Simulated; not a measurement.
The calculation used an electronic-structure code, DFT PBE, scalar-relativistic, plane waves, PAW. Settings: cutoff 420 eV, Γ-centred meshes spaced at most about 0.3 Å⁻¹ (2π included), Gaussian smearing. No spin polarisation.

These are static total energies at zero pressure.

Two forms of Sn5GeO6 were relaxed alike.

A.

Space group Cmm2 (No. 35). a = 5.411 Å, b = 16.235 Å, c = 5.010 Å, α = 90.00°, β = 90.00°, γ = 90.00°
```
atom  site  symmetry       x       y       z
  Sn    4e       m..  0.5000  0.1644  0.7612
  Sn    4e       m..  0.5000  0.3325  0.2286
  Sn    2b       mm2  0.5000  0.0000  0.2359
  Ge    2a       mm2  0.0000  0.0000  0.8053
   O    4c       ..2  0.7500  0.2500  0.9919
   O    8f         1  0.2448  0.0813  0.9989
```

B.

Space group P4mm (No. 99). a = 3.830 Å, b = 3.830 Å, c = 14.973 Å, α = 90.00°, β = 90.00°, γ = 90.00°
```json
{"atom": "Sn", "site": "1b", "symmetry": "4mm", "x": "0.5000", "y": "0.5000", "z": "0.0708"}
{"atom": "Sn", "site": "1b", "symmetry": "4mm", "x": "0.5000", "y": "0.5000", "z": "0.4097"}
{"atom": "Sn", "site": "1b", "symmetry": "4mm", "x": "0.5000", "y": "0.5000", "z": "0.7512"}
{"atom": "Sn", "site": "1a", "symmetry": "4mm", "x": "0.0000", "y": "0.0000", "z": "0.2532"}
{"atom": "Sn", "site": "1a", "symmetry": "4mm", "x": "0.0000", "y": "0.0000", "z": "0.5944"}
{"atom": "Ge", "site": "1a", "symmetry": "4mm", "x": "0.0000", "y": "0.0000", "z": "0.9280"}
{"atom": "O", "site": "2c", "symmetry": "2mm.", "x": "0.0000", "y": "0.5000", "z": "0.9925"}
{"atom": "O", "site": "2c", "symmetry": "2mm.", "x": "0.0000", "y": "0.5000", "z": "0.3314"}
{"atom": "O", "site": "2c", "symmetry": "2mm.", "x": "0.0000", "y": "0.5000", "z": "0.6725"}
```

**Question.** Which placement of the atoms is lower in energy, and by how much?

**Answer.** A is lower, by 5 meV/atom. The two share one framework of sites and differ in which element sits where. A has space group Cmm2 (No. 35), 18.3 Å³/atom and a gap of 0.62 eV on its mesh; B has space group P4mm (No. 99), 18.3 Å³/atom and a gap of 0.70 eV. Counting O atoms around Ge and Sn (those within 1.25 times the shortest such distance or 1.15 times the sum of covalent radii, 1.27 where that leaves under three), A and B both have Sn 4, Ge 4. Both come from invented guesses. The lowest form computed isn't among them: it has space group P1 (No. 1), 18.8 Å³/atom and lies 5 meV/atom below the best shown. Checks on B: imaginary modes on a 2×2×1 q mesh (to 145i cm⁻¹).

No dispersion correction is applied, so the spacing and binding between layers, chains or molecules are poorly described (Cmm2, P4mm), and this can change margins and order among such cells. Kohn–Sham gaps at this level usually fall short of measured ones. Cells relaxed within their symmetry can be saddle points.
